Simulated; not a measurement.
The calculation used DFT PBE, scalar-relativistic, plane waves, PAW. All cells share a 420 eV cutoff and Γ-centred k meshes spaced at most about 0.3 Å⁻¹ (about 0.25 or finer for metals, 2π included). No spin polarisation.

Each guess is relaxed in cell and atoms at zero pressure, on a coarse mesh first where it starts far from rest and then on a converged one. The steps can't lower the symmetry of the start, but it can rise. Energies are static (0 K, no zero-point motion).

Two unrelaxed guesses for Be2Se3:

A.

```cif
data_structure
_symmetry_space_group_name_H-M 'P-3m1'
_symmetry_Int_Tables_number 164
_cell_length_a 4.4319
_cell_length_b 4.4319
_cell_length_c 5.3511
_cell_angle_alpha 90.000
_cell_angle_beta 90.000
_cell_angle_gamma 120.000
_cell_volume 91.02
loop_
_atom_site_label
_atom_site_type_symbol
_atom_site_symmetry_multiplicity
_atom_site_Wyckoff_symbol
_atom_site_fract_x
_atom_site_fract_y
_atom_site_fract_z
_atom_site_occupancy
Be1 Be 2 d 0.33333 0.66667 0.13800 1
Se1 Se 1 a 0.00000 0.00000 0.00000 1
Se2 Se 2 d 0.33333 0.66667 0.62500 1
```

B.

```cif
data_structure
_symmetry_space_group_name_H-M 'P6/mmm'
_symmetry_Int_Tables_number 191
_cell_length_a 4.7351
_cell_length_b 4.7351
_cell_length_c 6.2185
_cell_angle_alpha 90.000
_cell_angle_beta 90.000
_cell_angle_gamma 120.000
_cell_volume 120.75
loop_
_atom_site_label
_atom_site_type_symbol
_atom_site_symmetry_multiplicity
_atom_site_Wyckoff_symbol
_atom_site_fract_x
_atom_site_fract_y
_atom_site_fract_z
_atom_site_occupancy
Be1 Be 2 d 0.33333 0.66667 0.50000 1
Se1 Se 3 f 0.50000 0.00000 0.00000 1
```

Task: Do they relax into the same structure? If not, which is lower?

Result: No. B ends lower, by 147 meV/atom. A: P-3m1 at 18.2 Å³/atom → P-3m1 at 17.5 Å³/atom; B: P6/mmm at 24.1 Å³/atom → P6/mmm at 23.6 Å³/atom. Counting Se atoms around Be (those within 1.25 times the shortest such distance or 1.15 times the sum of covalent radii, 1.27 where that leaves under three), the end of A has Be 8 and the end of B has Be 6. End of A. Conventional cell: a = 4.584 Å, c = 4.804 Å. Be has 2 Se at 2.37–2.44 Å, 3 Se at 2.65 Å and 3 Se at 2.86 Å; around Se on a site of symmetry -3m lie 6 Be at 2.86 Å and 6 Se at 2.94 Å; Se on a site of symmetry 3m is surrounded by 2 Be at 2.37–2.44 Å, 3 Be at 2.65 Å and 3 Se at 2.94 Å. End of B. Conventional cell: a = 6.889 Å, c = 2.868 Å. Around Be lie 6 Se at 2.45 Å and 2 Be at 2.87 Å; Se has 4 Be at 2.45 Å and 2 Se at 2.87 Å.

Ends held by symmetry can be saddle points. Neither end is the lowest form computed: that has space group P1 (No. 1) and lies 0.58 eV/atom below the better end. Even the lowest of the cells shown lies +0.15 eV/atom against the elements. Some structure types and database cells were kept out of the candidates from the start, so a known form may be missing.
